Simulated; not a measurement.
# SiS2: the cost of one run

Program: an electronic-structure code. Level of theory: DFT PBE, scalar-relativistic, plane waves, PAW. These are calculated values, not measurements.

### 1 The system as given

The structure is hexagonal, space group P6/mmm (No. 191). Conventional cell: a = 5.732 Å, b = 5.732 Å, c = 14.000 Å, α = 90.00°, β = 90.00°, γ = 120.00°. Si (site symmetry 6/mmm) has 6 S at 3.31 Å as nearest neighbours. S (site symmetry -6m2) has 3 S at 3.31 Å and 3 Si at 3.31 Å as nearest neighbours.

Coordinates:

```cif
data_structure
_symmetry_space_group_name_H-M 'P 1'
_symmetry_Int_Tables_number 1
_cell_length_a 5.7323
_cell_length_b 5.7323
_cell_length_c 14.0000
_cell_angle_alpha 90.000
_cell_angle_beta 90.000
_cell_angle_gamma 120.000
_cell_volume 398.39
loop_
_atom_site_label
_atom_site_type_symbol
_atom_site_fract_x
_atom_site_fract_y
_atom_site_fract_z
_atom_site_occupancy
Si1 Si 0.00000 0.00000 0.50000 1
S1 S 0.33333 0.66667 0.50000 1
S2 S 0.66667 0.33333 0.50000 1
```

Recipe of the guess: random sheet by layer group and Wyckoff sites. The dimensions are guesses.

Only a and b are periodic; c spans vacuum, so the box's volume, pressure and space group aren't properties of the sheet.

### 2 A first look at the guess

The input, input.yaml:

```yaml
crystal:
  lattice:
    - [5.73227, 0.0, 0.0]
    - [-2.866135, 4.964291, 0.0]
    - [0.0, 0.0, 14.0]
  atoms:
    - { symbol: Si, position: [0.0, 0.0, 0.5] }
    - { symbol: S, position: [0.33333333, 0.66666667, 0.5] }
    - { symbol: S, position: [0.66666667, 0.33333333, 0.5] }
  periodic: [true, true, false]
basis:
  ecutwfc: 420
kpoints:
  mp_grid: { grid: [6, 6, 1] }
hamiltonian:
  xc: pbe
scf:
  occupations: { method: gaussian, width: 0.1 }
  lower_state_search: "off"
output:
  forces: true
  stress: true
  eigenvalues: true
```

The run is started by

```bash
$ dft run input.yaml --threads 1 --pin off --max-ram 2048MiB --backend cpu --events-out ev --progress --plain --runs-dir out
```

**Question.** How long does this run take on 1 thread of Arm Neoverse V1, shared host, and how much memory does it need?

About 4.7 s, with a peak of 0.58 GiB.
